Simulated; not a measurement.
Level of theory: DFT PBE, scalar-relativistic, plane waves, PAW. Several structures of Mg₃CdSe₄ were relaxed, and the powder pattern of one of them was computed from 10° to 70° in 2θ (λ = 1.5406 Å; lines under 1 % are left out).

Cu Kα1 powder pattern (kinematic, no thermal factors).
2θ (°) (relative intensity): 12.68 (24), 14.68 (7), 20.73 (5), 20.75 (5), 24.37 (12), 24.44 (6), 25.50 (100), 25.51 (99), 29.50 (8), 29.60 (4), 32.24 (4), 32.26 (8), 33.10 (7), 36.41 (2), 36.42 (2), 38.64 (5), 38.68 (1), 38.75 (3), 42.19 (24), 42.23 (24), 42.28 (94), 44.23 (2), 44.29 (2), 44.34 (2), 45.05 (1), 47.46 (1), 49.35 (2), 49.95 (30), 49.98 (30), 50.08 (15), 50.09 (15), 52.37 (2), 52.41 (1), 54.07 (2), 56.93 (1), 56.96 (1), 58.61 (2), 61.22 (15), 61.44 (7), 62.85 (2), 67.38 (6), 67.46 (6), 67.51 (12), 67.53 (12), 69.45 (1), 69.61 (1)

Question: Which structure gives it?
A.

```
Mg Cd Se
1.0
     3.94046    0.00000    0.00000
     0.00000    3.94046    0.00000
     0.00000    0.00000   11.16933
Mg Cd Se
3 1 4
Direct
  0.50000 0.50000 0.25336
  0.00000 0.00000 0.50000
  0.50000 0.50000 0.74664
  0.00000 0.00000 0.00000
  0.00000 0.00000 0.25567
  0.50000 0.50000 0.50000
  0.00000 0.00000 0.74433
  0.50000 0.50000 0.00000
```

B.

```
Mg Cd Se
1.0
     5.58050    0.00000    0.00000
     0.00000    5.58050    0.00000
     0.00000    0.00000    5.58050
Mg Cd Se
3 1 4
Direct
  0.50000 0.00000 0.00000
  0.00000 0.00000 0.50000
  0.00000 0.50000 0.00000
  0.50000 0.50000 0.50000
  0.00000 0.50000 0.50000
  0.50000 0.50000 0.00000
  0.00000 0.00000 0.00000
  0.50000 0.00000 0.50000
```

C.

```
Mg Cd Se
1.0
     4.28093    0.00000    0.00000
     0.00000    4.27653    6.03160
     0.00000   -4.27653    6.03160
Mg Cd Se
3 1 4
Direct
  0.00000 0.99922 0.99922
  0.50000 0.99791 0.50192
  0.50000 0.50192 0.99791
  0.00000 0.50076 0.50076
  0.50000 0.36896 0.36896
  0.00000 0.37211 0.88387
  0.00000 0.88387 0.37211
  0.50000 0.87526 0.87526
```

Answer: C. Its strongest line, at 2θ = 25.50°, has d = λ/(2 sin θ) = 3.491 Å and is the (1 0 2) reflection of the conventional Amm2 cell with a = 4.281 Å, b = 8.553 Å, c = 12.063 Å. The others have their strongest lines at 32.1° (A); 32.1° (B).

The cells needn't be stable.
